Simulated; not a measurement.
N started at a second open point in β-Si3N4, 43 atoms, charge 0 (first site at 0.879, 0.486, 0.417 in fractions of the cell)

All numbers come from an electronic-structure code (PAW, plane waves, no spin–orbit coupling) at the single k point (¼, ¼, ¼) without its symmetry partners. The atoms were relaxed with PBEsol in a fixed cell; other functionals are single points on those atoms unless said otherwise. The valence top and gap of the host come from its small cell on a dense mesh, with the band extrema sought between the mesh points, lined up by the mean potential, PBEsol gap 4.19 eV, HSE06 (atoms relaxed with HSE06) gap 5.76 eV.

Cell: a = 7.625 Å, b = 7.625 Å, c = 8.731 Å, α = 90.00°, β = 90.00°, γ = 120.00°.

Nearest atoms after relaxation, from the placed atom (for vacancies from the middle of the vacant sites): Si at 1.95 Å, Si at 2.08 Å, Si at 2.08 Å, N at 2.13 Å, N at 2.22 Å, N at 2.23 Å, N at 2.26 Å, N at 2.27 Å.

Chemical potentials μ are those of reference phases of the elements at zero temperature by the same functional (the usual solids, diamond for C, grey Sn, and the molecules H2, N2, O2, F2, Cl2, Br2 and S8).

| functional | E(defect) − E(host) − Σ nμ + q·E_VBM (eV) | monopole (eV) | alignment (eV) | formation energy at E_F = VBM (eV) | moment (μB) | wall time, shared host |
| --- | --- | --- | --- | --- | --- | --- |
| PBEsol | 7.71 | 0.00 | 0.00 | 7.71 | 3.0‡ | 3.1 s on NVIDIA GB200 (relaxation) |
| HSE06 (atoms relaxed with HSE06) | 5.55 | 0.00 | 0.00 | 5.55 | 1.0 | 27 s on NVIDIA GB200 (relaxation) |

HSE06 (atoms relaxed with HSE06) one-electron levels near the gap (the ten most localised at most), from the host's valence top:

| level (eV) | spin | filling | atoms sharing it | element of the atom with most weight |
| --- | --- | --- | --- | --- |
| -0.29 | down | 1.00 | 8.4 | N |
| 0.04 | up | 1.00 | 10.6 | N |
| 0.23 | down | 1.00 | 8.4 | N |
| 0.66 | up | 1.00 | 4.2 | N |
| 3.57 | down | 0.00 | 3.8 | N |
| 6.06 | up | 0.00 | 22.2 | spread |

All elements are taken at their own reference at once; growth conditions shift these energies, within the limits that competing phases set.

One k point and a cell of this size can leave errors of several tenths of an eV in such numbers.

‡ the moment ended far from its start, and no run at another spin was made to compare.
